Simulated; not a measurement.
Strain and the gap of ZnSe (wurtzite)

ZnSe (wurtzite), relaxed with r2SCAN in a PAW code. Space group P6_3mc (No. 186), hexagonal; a = 4.000 Å, c = 6.569 Å in the conventional setting, 22.75 Å³ an atom. Zn is surrounded by 4 Se at 2.45–2.46 Å; Se is surrounded by 4 Zn at 2.45–2.46 Å.

The axes x, y and z are those of this cell:
```yaml
crystal:
  lattice:
    - [3.99978, 0.00000, 0.00000]
    - [-1.99989, 3.46391, 0.00000]
    - [0.00000, 0.00000, 6.56950]
  atoms:
    - { symbol: Zn, position: [0.33333, 0.66667, 0.00047] }
    - { symbol: Zn, position: [0.66667, 0.33333, 0.50047] }
    - { symbol: Se, position: [0.33333, 0.66667, 0.37453] }
    - { symbol: Se, position: [0.66667, 0.33333, 0.87453] }
```

Unstrained: PBE gives a direct gap of 1.333 eV at Γ. r2SCAN gives a direct gap of 1.920 eV at Γ. HSE06 gives a direct gap of 2.461 eV at Γ. Meshes: PBE 12×12×4, r2SCAN 12×12×4, HSE06 6×6×4. Strains are changes of length per length. After each strain the atoms were relaxed again with r2SCAN within the symmetry that the strain leaves, so tilts or polar shifts that break it weren't tested; points keep the names that they have in the unstrained zone. The values are computed, spin-unpolarised, and not measurements.

Changes of the least gap in eV (an overlap counts as a negative gap):

| strain | volume change (%) | space group | PBE | r2SCAN | HSE06 | energy rise, r2SCAN (meV/atom) |
| --- | --- | --- | --- | --- | --- | --- |
| isotropic +1.5 % on every length | +4.6 | P6_3mc | -0.181 | -0.195 | -0.205 | 8.9 |
| epitaxial +2.0 % in the xy plane, free normal strain -1.11 % | +2.9 | P6_3mc | -0.115 | -0.123 | -0.131 | 7.4 |
| uniaxial +1.0 % along x | +1.0 | Cmc2_1 | -0.050 | -0.053 | -0.055 | 0.8 |
| epitaxial -4.0 % in the xy plane, free normal strain +2.44 % | -5.6 | P6_3mc | -0.065 | -0.079 | -0.072 | 32.6 |

Isotropic +1.5 % on every length. HSE06: the gap goes from 2.461 to 2.256 eV (-0.205 eV); with r2SCAN the top three valence levels at Γ, grouped 2+1 from the top over 91 meV, become 2+1 over 83 meV. Stress change with r2SCAN, compression positive: xx -2.61, yy -2.61, zz -2.68 GPa. For HSE06, dE_g/d ln V = -4.6 eV over this step.

Epitaxial +2.0 % in the xy plane, free normal strain -1.11 %. HSE06: the gap goes from 2.461 to 2.330 eV (-0.131 eV); with r2SCAN the top three valence levels at Γ, grouped 2+1 from the top over 91 meV, become 1+2 over 66 meV. Stress change with r2SCAN, compression positive: xx -2.52, yy -2.52, zz 0.00 GPa.

Uniaxial +1.0 % along x, other directions held. HSE06: the gap goes from 2.461 to 2.406 eV (-0.055 eV); with r2SCAN the top three valence levels at Γ, grouped 2+1 from the top over 91 meV, become 1+1+1 over 83 meV. Stress change with r2SCAN, compression positive: xx -1.04, yy -0.48, zz -0.35 GPa.

Epitaxial -4.0 % in the xy plane, free normal strain +2.44 %. HSE06: the gap goes from 2.461 to 2.389 eV (-0.072 eV). Stress change with r2SCAN, compression positive: xx +6.07, yy +6.07, zz -0.02 GPa.

Spin-orbit coupling is left out.

The meshes of the hybrids are coarse, so their gaps aren't converged to the digits shown.

The splittings at Γ are without spin-orbit coupling, which regroups them where it is of like size or larger.

Wall-clock times with 4 atoms in the input: PBE single point (5 runs), 9.7 to 30 s each; r2SCAN single point (5 runs), 22 to 51 s each; HSE06 single point (5 runs), 4.4 to 6.8 min each. They ran on 2 threads (processor not recorded). The times give a sense of scale, and aren't a controlled comparison. The program was a development build.
